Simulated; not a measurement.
Method: DFT PBE, scalar-relativistic, plane waves, PAW. The final run on the 9-atom cell used 420 eV, a Γ-centred 6×6×6 mesh, 0.02 eV smearing and no spin polarisation.

The zero of energy is the elements' standard structures at the same level; no fitted shifts are applied. The references include grey tin.

Question: Find a candidate trigonal narrow-gap semiconductor with formula HfSn₂Se₆, with a gap near 0.3 eV, a formation energy near −0.61 eV/atom and a density near 5.4 g/cm³, in a cell of 9 atoms. Its symmetry should be P-31m (No. 162).

Answer: HfSn₂Se₆, space group P-31m (No. 162). Hf has 6 Se at 2.72 Å; Sn is surrounded by 6 Se at 2.74 Å; Se has 1 Hf at 2.72 Å and 2 Sn at 2.74 Å.

```yaml
crystal:
  lattice:
    - [6.68737, 0.00000, 0.00000]
    - [-3.34368, 5.79143, 0.00000]
    - [0.00000, 0.00000, 7.09825]
  atoms:
    - { symbol: Hf, position: [0.00000, 0.00000, 0.00000] }
    - { symbol: Sn, position: [0.66667, 0.33333, 0.00000] }
    - { symbol: Sn, position: [0.33333, 0.66667, 0.00000] }
    - { symbol: Se, position: [0.33040, 0.33040, 0.77654] }
    - { symbol: Se, position: [0.00000, 0.66960, 0.77654] }
    - { symbol: Se, position: [0.66960, 0.00000, 0.77654] }
    - { symbol: Se, position: [0.00000, 0.33040, 0.22346] }
    - { symbol: Se, position: [0.66960, 0.66960, 0.22346] }
    - { symbol: Se, position: [0.33040, 0.00000, 0.22346] }
```

The volume per atom is 30.5 Å³. The density is 5.4 g/cm³ and the formation energy is −0.613 eV/atom. The gap on the 6×6×6 mesh of the 9-atom cell is 0.34 eV.

It was reached by relaxing an invented guess, and it needn't be the stable form of this composition. The answer needn't be unique; the calculation gave this one.

No dispersion correction is applied, so the spacing and binding between layers, chains or molecules are poorly described. These runs have no spin–orbit coupling, which can matter for Hf. Kohn–Sham gaps at this level usually fall short of measured ones. The reference form of Se is held partly by dispersion forces, which this level lacks. Small gaps are read on the mesh alone, and bands can cross between its points. Symmetry constrained the relaxation, so the result can be a saddle point. Another cell of HfSn2Se6 relaxed alike, in P-3m1, lies 60 meV/atom lower, so this cell isn't the stable form at this level.

Wall times with 9 atoms in the input, where recorded: PBE single point, 13 s; PBE cell relaxation (3 runs), 2.1 to 8 min each. They ran on one thread of Intel Xeon at 2.7 GHz. Launch command: `dft run input.yaml --threads 1 --pin off --max-ram 2560MiB --backend cpu --events-out ev --progress --plain --runs-dir out`. Each time covers all that its run computed. The hosts were shared, so the times are rough. The program was a development build.
